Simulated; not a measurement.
A relaxed cell of CsO is given with its symmetry left out. The cell was found from a structure generator's guess, not taken from experiment.

Theory: DFT PBE, scalar-relativistic, plane waves, PAW. Cutoff 420 eV, Γ-centred mesh, Gaussian smearing, collinear spin.

```
Cs O
1.0
     4.91718    0.00000    0.00000
    -2.45859    4.25840    0.00000
     0.00000    0.00000    7.41491
Cs O
2 2
Direct
  0.33333 0.66667 0.36863
  0.66667 0.33333 0.86863
  0.33333 0.66667 0.00451
  0.66667 0.33333 0.50451
```

The zero of energy is the elements' standard structures at the same level (O₂ as a molecule); no fitted shifts are applied.

Question: What space group does it have?

Answer: P6_3mc (No. 186), the wurtzite type. Conventional cell: a = 4.917 Å, c = 7.415 Å. Cs is surrounded by 1 O at 2.70 Å and 3 O at 3.01 Å; around O lie 1 Cs at 2.70 Å and 3 Cs at 3.01 Å.

Question: How far does it lie from the elements in energy?

Answer: −0.535 eV/atom. A negative formation energy is needed for stability but isn't enough: competing phases decide.

Question: Is it a metal?

Answer: No, the gap on the 12×12×6 mesh is 0.20 eV.

Question: Which magnetic moments does it keep?

Answer: 0.50 μB per atom net, the space between the atoms included; by site: O 0.9 (×2) μB.

Question: From what recipe could a structure generator have reached it?

Answer: One such recipe: close-packed anion layers stacked AB, next cell at A, with sites between them filled layer by layer (P6_3mc, No. 186). Other recipes can lead to the same cell.

The last run used collinear spin, a 12×12×6 mesh (in the run's order of axes) for its 4-atom cell and Gaussian smearing of 0.01 eV. Kohn–Sham gaps at this level usually fall short of measured ones. Another magnetic order may lie lower. Small gaps are read on the mesh alone, and bands can cross between its points. Symmetry constrained the relaxation, so the result can be a saddle point.

Wall time of the runs with 4 atoms in the input, where recorded: PBE single point, 21 s; PBE cell relaxation (2 runs), 2.8 to 12 min each. They ran on one thread of Arm Neoverse V2. Launch command: `dft run input.yaml --threads 1 --pin off --max-ram 2048MiB --backend cpu --events-out ev --progress --plain --runs-dir out`. This isn't a like-for-like benchmark. The hosts were shared, so the times are rough. The program was a development build.
